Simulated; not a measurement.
Band table of CdS (Hawleyite)

```
Cd S
1.0
     0.00000    2.93927    2.93927
     2.93927    0.00000    2.93927
     2.93927    2.93927    0.00000
Cd S
1 1
Cartesian
  0.0000 0.0000 0.0000
  1.4696 1.4696 1.4696
```

The cell comes from a relaxation on PAW files under the same functional, begun from a database entry that needn't be the ground state.

Computed with an electronic-structure code; functional r²SCAN, scalar-relativistic. Settings: a Γ-centred 9×9×9 k mesh, Fermi–Dirac smearing of 0.02 eV, no spin polarisation. Methods: LAPW: all electrons, basis error target 0.5 meV/atom.

Path points, in fractions of the reciprocal vectors: Γ (0.000, 0.000, 0.000), X (-0.500, -0.500, 0.000), U (-0.375, -0.375, 0.250), K (-0.375, 0.000, 0.375), L (0.000, 0.000, 0.500), W (-0.500, -0.250, 0.250). The distance column jumps between branches of the path. Levels in eV from the valence-band top; bands 9 to 19, counted from the lowest band of the run. The gap is 1.55 eV, the pressure -0.03 GPa.

```
# k(1/Å) point b9 b10 b11 b12 b13 b14 b15 b16 b17 b18 b19
0.000 Γ -12.72 -7.92 -7.92 -7.92 -7.45 -7.45 0.00 0.00 0.00 1.55 7.07
0.153 - -12.69 -7.90 -7.90 -7.90 -7.45 -7.44 -0.41 -0.11 -0.11 2.00 6.80
0.305 - -12.61 -7.86 -7.86 -7.85 -7.46 -7.43 -1.14 -0.40 -0.40 2.84 6.19
0.458 - -12.51 -7.80 -7.80 -7.77 -7.47 -7.41 -1.89 -0.79 -0.79 3.64 5.55
0.611 - -12.39 -7.72 -7.72 -7.70 -7.42 -7.40 -2.60 -1.19 -1.19 4.16 5.04
0.763 - -12.28 -7.68 -7.65 -7.65 -7.38 -7.27 -3.22 -1.53 -1.53 4.16 4.84
0.916 - -12.21 -7.68 -7.60 -7.60 -7.37 -7.09 -3.68 -1.75 -1.75 3.97 4.77
1.069 X -12.18 -7.69 -7.58 -7.58 -7.36 -7.01 -3.86 -1.83 -1.83 3.89 4.74
1.123 - -12.18 -7.69 -7.58 -7.58 -7.36 -7.00 -3.86 -1.86 -1.83 3.92 4.76
1.177 - -12.18 -7.69 -7.58 -7.58 -7.37 -6.99 -3.86 -1.93 -1.80 4.01 4.84
1.231 - -12.18 -7.69 -7.59 -7.57 -7.37 -6.97 -3.85 -2.04 -1.77 4.12 4.96
1.285 - -12.18 -7.69 -7.60 -7.57 -7.38 -6.95 -3.84 -2.16 -1.72 4.25 5.14
1.339 - -12.19 -7.70 -7.61 -7.56 -7.39 -6.92 -3.83 -2.29 -1.65 4.38 5.37
1.393 - -12.19 -7.71 -7.62 -7.54 -7.39 -6.90 -3.83 -2.40 -1.58 4.50 5.61
1.447 U -12.19 -7.71 -7.63 -7.53 -7.40 -6.89 -3.82 -2.48 -1.49 4.61 5.83
2.101 K -12.19 -7.71 -7.63 -7.53 -7.40 -6.89 -3.82 -2.48 -1.49 4.61 5.83
2.263 - -12.22 -7.74 -7.68 -7.48 -7.43 -6.93 -3.79 -2.47 -1.19 4.90 6.18
2.425 - -12.28 -7.76 -7.74 -7.46 -7.45 -7.12 -3.55 -2.14 -0.86 4.85 6.37
2.587 - -12.38 -7.79 -7.78 -7.50 -7.46 -7.33 -3.04 -1.61 -0.55 4.36 6.62
2.749 - -12.49 -7.84 -7.82 -7.66 -7.46 -7.41 -2.30 -1.02 -0.30 3.64 6.45
2.911 - -12.60 -7.88 -7.86 -7.81 -7.46 -7.44 -1.42 -0.49 -0.13 2.84 6.54
3.073 - -12.69 -7.91 -7.90 -7.89 -7.45 -7.44 -0.52 -0.13 -0.03 2.03 6.87
3.235 Γ -12.72 -7.92 -7.92 -7.92 -7.45 -7.45 0.00 0.00 0.00 1.55 7.07
3.367 - -12.70 -7.91 -7.91 -7.90 -7.45 -7.45 -0.40 -0.04 -0.04 1.89 6.95
3.499 - -12.64 -7.89 -7.89 -7.84 -7.45 -7.45 -1.16 -0.15 -0.15 2.49 6.72
3.632 - -12.56 -7.86 -7.86 -7.73 -7.44 -7.44 -2.01 -0.30 -0.30 3.00 6.64
3.764 - -12.47 -7.83 -7.83 -7.57 -7.44 -7.44 -2.83 -0.46 -0.46 3.31 6.84
3.896 - -12.39 -7.81 -7.81 -7.43 -7.43 -7.37 -3.56 -0.60 -0.60 3.43 7.25
4.028 - -12.33 -7.80 -7.80 -7.41 -7.41 -7.17 -4.10 -0.70 -0.70 3.45 7.50
4.161 L -12.31 -7.80 -7.80 -7.41 -7.41 -7.08 -4.30 -0.73 -0.73 3.45 7.47
4.269 - -12.30 -7.79 -7.79 -7.42 -7.41 -7.06 -4.28 -0.88 -0.77 3.61 7.15
4.376 - -12.29 -7.78 -7.77 -7.44 -7.41 -7.03 -4.20 -1.24 -0.88 4.03 6.70
4.484 - -12.26 -7.76 -7.73 -7.46 -7.42 -6.99 -4.08 -1.67 -1.07 4.55 6.31
4.592 - -12.23 -7.74 -7.70 -7.48 -7.42 -6.94 -3.94 -2.06 -1.32 5.06 6.03
4.700 - -12.21 -7.71 -7.68 -7.48 -7.43 -6.89 -3.84 -2.31 -1.61 5.47 5.88
4.808 - -12.19 -7.69 -7.67 -7.48 -7.43 -6.85 -3.79 -2.34 -1.91 5.68 5.85
4.916 W -12.18 -7.68 -7.67 -7.48 -7.44 -6.84 -3.78 -2.20 -2.16 5.73 5.86
4.993 - -12.18 -7.68 -7.66 -7.49 -7.43 -6.85 -3.79 -2.18 -2.14 5.56 5.79
5.069 - -12.18 -7.68 -7.65 -7.51 -7.41 -6.87 -3.80 -2.13 -2.10 5.19 5.60
5.145 - -12.18 -7.68 -7.64 -7.53 -7.39 -6.90 -3.82 -2.06 -2.03 4.78 5.35
5.222 - -12.18 -7.69 -7.62 -7.55 -7.38 -6.94 -3.83 -1.98 -1.96 4.42 5.11
5.298 - -12.18 -7.69 -7.60 -7.57 -7.37 -6.97 -3.85 -1.91 -1.90 4.13 4.92
5.374 - -12.18 -7.69 -7.58 -7.57 -7.37 -7.00 -3.86 -1.85 -1.85 3.95 4.79
5.451 X -12.18 -7.69 -7.58 -7.58 -7.36 -7.01 -3.86 -1.83 -1.83 3.89 4.74
```

The run behind this (2 atoms in its input) took 18 s on one thread of Intel Xeon Platinum 8488C (Sapphire Rapids), with a peak memory of 0.43 GiB. Command: `dft run input.yaml --threads 1 --pin off --max-ram 2048MiB --backend cpu --events-out ev --progress --plain --runs-dir out`. The host was shared with other jobs. The program was a development build.
